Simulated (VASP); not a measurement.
# BeSe (P6_3/mmc) in VASP: further runs

The runs below take BeSe through single point, with HSE06, PBE.

Everything below comes from runs of VASP 6.6.1. Logs are shortened: lines on timing, memory, paths and dates and some standing lists are left out, and cuts for length are marked.

**1. The cell of the first run**

It takes space group P6_3/mmc (No. 194, hexagonal). The conventional cell has a = 3.516 Å, b = 3.516 Å, c = 7.102 Å, α = 90.00°, β = 90.00°, γ = 120.00°. Be (site symmetry -6m2) is surrounded by 3 Se at 2.03 Å. Around Se (site symmetry -6m2) lie 3 Be at 2.03 Å.

The cell was built by a generator and needn't be a form met in nature.

**2. Single point, HSE06 (hydrostatic strain -4.1%)**

The input, POSCAR:

```
BeSe
1.0
    3.5159180924      0.0000000000      0.0000000000
   -1.7579590462      3.0448743856      0.0000000000
    0.0000000000      0.0000000000      7.1015861511
Be Se
2 2
Direct
    0.3333333333      0.6666666667      0.2500000000
    0.6666666667      0.3333333333      0.7500000000
    0.6666666667      0.3333333333      0.2500000000
    0.3333333333      0.6666666667      0.7500000000
```

The input, INCAR.step1:

```
SYSTEM = BeSe
PREC     = Accurate       ! precision mode
ENCUT    = 520            ! plane-wave cutoff, eV
EDIFF    = 1E-5           ! SCF threshold, eV
ISMEAR   = 0              ! smearing method
SIGMA    = 0.01           ! smearing width, eV
LREAL    = .FALSE.        ! projectors in reciprocal space
LASPH    = .TRUE.         ! aspherical terms in the spheres
NELM     = 100            ! most SCF steps
ALGO     = Normal         ! electronic algorithm
ISIF     = 2              ! what is computed and relaxed
LWAVE    = .TRUE.         ! write WAVECAR
LCHARG   = .FALSE.        ! write CHGCAR
GGA      = PE             ! functional
NBANDS   = 16             ! bands
```

The input, INCAR.step2:

```
SYSTEM = BeSe
PREC     = Accurate       ! precision mode
ENCUT    = 520            ! plane-wave cutoff, eV
EDIFF    = 1E-6           ! SCF threshold, eV
ISMEAR   = 0              ! smearing method
SIGMA    = 0.01           ! smearing width, eV
LREAL    = .FALSE.        ! projectors in reciprocal space
LASPH    = .TRUE.         ! aspherical terms in the spheres
NELM     = 100            ! most SCF steps
ALGO     = Normal         ! electronic algorithm
ISIF     = 2              ! what is computed and relaxed
LWAVE    = .FALSE.        ! write WAVECAR
LCHARG   = .FALSE.        ! write CHGCAR
GGA      = PE             ! functional
LHFCALC  = .TRUE.         ! exact exchange
HFSCREEN = 0.2079         ! screening, 1/A
PRECFOCK = Normal       
ISTART   = 1            
NBANDS   = 16             ! bands
```

The input, KPOINTS:

```
Automatic mesh
0
G
  6 6 2
  0 0 0
```

Potentials or basis: VASP PAW PBE potentials, release 64 (Be, Se).

Launch:

```console
> cat potpaw_PBE.64/Be/POTCAR potpaw_PBE.64/Se/POTCAR > POTCAR
> cp INCAR.step1 INCAR
> mpirun -np 1 vasp_std > vasp.out
> cp INCAR.step2 INCAR
> mpirun -np 1 vasp_std > vasp.out
```

OUTCAR:

```text
SYSTEM = BeSe
   PREC = Accurate
   ENCUT = 520
   EDIFF = 1E-6
   ISMEAR = 0
   LREAL = .FALSE.
   LASPH = .TRUE.
   NELM = 100
   ISIF = 2
   GGA = PE
   LHFCALC = .TRUE.
   HFSCREEN = 0.2079
   PRECFOCK = Normal
   ISTART = 1

 ion  position               nearest neighbor table
   1  0.333  0.667  0.250-   3 2.03   3 2.03   3 2.03
   2  0.667  0.333  0.750-   4 2.03   4 2.03   4 2.03
   3  0.667  0.333  0.250-   1 2.03   1 2.03   1 2.03
   4  0.333  0.667  0.750-   2 2.03   2 2.03   2 2.03

  LATTYP: Found a hexagonal cell.
 ALAT       =     3.5159180924
 C/A-ratio  =     2.0198383365

  Lattice vectors:

 A1 = (   3.5159180924,   0.0000000000,   0.0000000000)
 A2 = (  -1.7579590462,   3.0448743856,   0.0000000000)
 A3 = (   0.0000000000,   0.0000000000,   7.1015861511)

Analysis of symmetry for initial positions (statically):
=====================================================================
 Subroutine PRICEL returns:
 Original cell was already a primitive cell.

 Routine SETGRP: Setting up the symmetry group for a
 hexagonal supercell.

 Subroutine GETGRP returns: Found 24 space group operations
 (whereof 12 operations were pure point group operations)
 out of a pool of 24 trial point group operations.

The static configuration has the point symmetry D_3d.
 The point group associated with its full space group is D_6h.

Analysis of symmetry for dynamics (positions and initial velocities):
=====================================================================
 Subroutine PRICEL returns:
 Original cell was already a primitive cell.

 Routine SETGRP: Setting up the symmetry group for a
 hexagonal supercell.

 Subroutine GETGRP returns: Found 24 space group operations
 (whereof 12 operations were pure point group operations)
 out of a pool of 24 trial point group operations.

The dynamic configuration has the point symmetry D_3d.
 The point group associated with its full space group is D_6h.

 Subroutine INISYM returns: Found 24 space group operations
 (whereof 12 operations are pure point group operations),
 and found     1 'primitive' translations

----------------------------------------------------------------------------------------

                                     Primitive cell

  volume of cell :      76.0262

[... 89 lines left out ...]
   POTIM  = 0.5000    time-step for ionic-motion
   TEBEG  =    0.0;   TEEND  =   0.0 temperature during run
   PSTRESS=    0.0 pullay stress
   NELECT =      16.0000    total number of electrons
   NUPDOWN=      -1.0000    fix difference up-down
   EMIN   =  10.00;   EMAX   =-10.00  energy-range for DOS
   EFERMI =   0.00;   METHOD = LEGACY
   ISMEAR =     0;   SIGMA  =   0.01  broadening in eV -4-tet -1-fermi 0-gaus
   EFERMI_NEDOS =   21; number of points for ismear=-14 and -15
   IALGO  =     38    algorithm
   IMIX   =      1    mixing-type and parameters
     AMIX     =   0.40;   BMIX     =  1.00
     AMIX_MAG =   1.60;   BMIX_MAG =  1.00
  volume/ion in A,a.u.               =      19.01       128.26
  Fermi-wavevector in a.u.,A,eV,Ry     =   0.973779  1.840175 12.901659  0.948245
  Thomas-Fermi vector in A             =   2.104186
   LORBIT       =      0    0 simple, 1 ext, 2 COOP (PROOUT), +10 PAW based schemes
   GGA     = PE    functional components
   LHFCALC =     T    Hartree Fock is set to
   PRECFOCK=normal    Normal, Fast or Accurate (Low or Medium for compatibility)
   ENCUT4O =  -1.0   cutoff for four orbital integrals eV
   NKREDX  =     1    reduce k-point grid by
   NKREDY  =     1    reduce k-point grid by
   NKREDZ  =     1    reduce k-point grid by
   AEXX    =    0.2500 exact exchange contribution
   HFSCREEN=    0.2079 screening length (either q_TF or 0.3 A-1)
   HFSCREENC=   0.2079 screening length for correlation (either q_TF or 0.3 A-1)
   ENCUTFOCK=  -1.0 apply spherical cutoff to Coloumb kernel
   IVDW    =     0    specifies the selected vdW correction
   LEPSILON=     F    determine dielectric tensor
   LRPA    =     F    only Hartree local field effects (RPA)
 non-spin polarized calculation
 Gauss-broadening in eV      SIGMA  =   0.01
  energy-cutoff  :      520.00
  volume of cell :       76.03
 maximum number of plane-waves:      2079
 NGX is ok and might be reduce to    28
  NGX = 20; NGY = 20; NGZ = 40

 number of electron      15.9999998 magnetization

 Free energy of the ion-electron system (eV)
  ---------------------------------------------------
  ext. energy  EPLUGINS =         0.00000000
  ---------------------------------------------------
  free energy    TOTEN  =       -19.08328461 eV

  energy without entropy =      -19.08328461  energy(sigma->0) =      -19.08328461

 E-fermi :   1.2927     XC(G=0):  -7.3392

 val. band max:        1.2358100513   @ k =   0.3333  -0.0000   0.0000
 cond. band min:       5.7773296945   @ k =   0.5000   0.0000   0.5000
 fundamental gap:      4.5415196432
 Fermi energy:         1.2926944164

 k-point     1 :       0.0000    0.0000    0.0000
  band No.  band energies     occupation
      1     -13.2128      2.00000
      2     -12.7082      2.00000
      3      -3.0467      2.00000
      4       0.4190      2.00000
      5       0.4789      2.00000
      6       0.4789      2.00000
[... 243 lines left out ...]
      3      -3.4797      2.00000
      4      -3.4797      2.00000
      5      -3.4480      2.00000
      6      -3.4480      2.00000
[... 8 lines left out ...]
     15      12.8663      0.00000
     16      12.8663      0.00000

------------------------ aborting loop because EDIFF is reached ----------------------------------------

  FORCE on cell =-STRESS in cart. coord.  units (eV):
  Direction    XX          YY          ZZ          XY          YZ          ZX
  --------------------------------------------------------------------------------------
  -------------------------------------------------------------------------------------
  Total        6.2858318      6.2858318      0.6729197     -0.0000000      0.0000000      0.0000000
  in kB      132.4676560    132.4676560     14.1811138     -0.0000000      0.0000000      0.0000000
  external PRESSURE =      93.0388086 kB  Pullay stress =       0.0000000 kB

 VOLUME and BASIS-vectors are now :
 -----------------------------------------------------------------------------
  energy-cutoff  :      520.00
  volume of cell :       76.03
      direct lattice vectors                 reciprocal lattice vectors
     3.515918092  0.000000000  0.000000000     0.284420733  0.164210387  0.000000000
    -1.757959046  3.044874386  0.000000000     0.000000000  0.328420773  0.000000000
     0.000000000  0.000000000  7.101586151     0.000000000  0.000000000  0.140813612

 POSITION                                       TOTAL-FORCE (eV/Angst)
 -----------------------------------------------------------------------------------
     -0.00000      2.02992      1.77540        -0.000000     -0.000000      0.000000
      1.75796      1.01496      5.32619         0.000000      0.000000     -0.000000
      1.75796      1.01496      1.77540        -0.000000     -0.000000      0.000000
     -0.00000      2.02992      5.32619         0.000000      0.000000     -0.000000
 -----------------------------------------------------------------------------------
    total drift:                                0.000000      0.000000     -0.000000

  FREE ENERGIE OF THE ION-ELECTRON SYSTEM (eV)
  ---------------------------------------------------
  free  energy   TOTEN  =       -19.0832846071 eV

  energy  without entropy=      -19.0832846071  energy(sigma->0) =      -19.08328461
```

OUTCAR.step1:

```text
SYSTEM = BeSe
   PREC = Accurate
   ENCUT = 520
   EDIFF = 1E-5
   ISMEAR = 0
   LREAL = .FALSE.
   LASPH = .TRUE.
   NELM = 100
[... 485 lines left out ...]
      1.75796      1.01496      5.32619        -0.000000      0.000000      0.000000
      1.75796      1.01496      1.77540         0.000000      0.000000      0.000000
     -0.00000      2.02992      5.32619        -0.000000     -0.000000      0.000000
 -----------------------------------------------------------------------------------
    total drift:                                0.000000     -0.000000      0.000000

  FREE ENERGIE OF THE ION-ELECTRON SYSTEM (eV)
  ---------------------------------------------------
  free  energy   TOTEN  =       -16.5202526953 eV

  energy  without entropy=      -16.5202526953  energy(sigma->0) =      -16.52025270
```

OSZICAR.step1:

```text
N       E                     dE             d eps       ncg     rms          rms(c)
DAV:   1     0.630836323294E+02    0.63084E+02   -0.62073E+03   448   0.829E+02
DAV:   2    -0.124359571709E+02   -0.75520E+02   -0.68052E+02   608   0.148E+02
DAV:   3    -0.169732605066E+02   -0.45373E+01   -0.45192E+01   600   0.408E+01
DAV:   4    -0.170129477600E+02   -0.39687E-01   -0.39675E-01   528   0.436E+00
DAV:   5    -0.170132708824E+02   -0.32312E-03   -0.32311E-03   584   0.408E-01    0.542E+00
DAV:   6    -0.166427412096E+02    0.37053E+00   -0.23411E-01   560   0.253E+00    0.340E+00
DAV:   7    -0.165171208720E+02    0.12562E+00   -0.40174E-01   536   0.327E+00    0.559E-01
DAV:   8    -0.165197066342E+02   -0.25858E-02   -0.12292E-02   496   0.597E-01    0.948E-02
DAV:   9    -0.165201323036E+02   -0.42567E-03   -0.45932E-04   576   0.137E-01    0.481E-02
DAV:  10    -0.165202312994E+02   -0.98996E-04   -0.12791E-04   488   0.607E-02    0.211E-02
DAV:  11    -0.165202521107E+02   -0.20811E-04   -0.32827E-05   560   0.331E-02    0.140E-02
DAV:  12    -0.165202526953E+02   -0.58466E-06   -0.20325E-06   352   0.871E-03
   1 F= -.16520253E+02 E0= -.16520253E+02  d E =-.235781E-17
```

Run time: 7.5 min. Hardware: 1 thread of Intel Xeon 6975P-C (Granite Rapids), shared host; peak memory 0.31 GiB.

Results:

```yaml
Free_energy: -19.0833 eV
Pressure: 9.3 GPa
Band_gap_on_the_k_mesh: 4.54 eV, indirect (least direct gap 4.76 eV)
```

Stress tensor (GPa, compression positive):
```
13.25  0.00  0.00
 0.00 13.25  0.00
 0.00  0.00  1.42
```

Caveat: the k mesh is coarse (spacing up to 0.44 Å⁻¹), so the values aren't converged, least of all with exact exchange; the PAW data sets were made with another functional, which shifts forces and pressure a little; this functional lacks dispersion, which binds the layers, so the pressure and a relaxed spacing across them are unreliable.

[end of part 1 of 2]
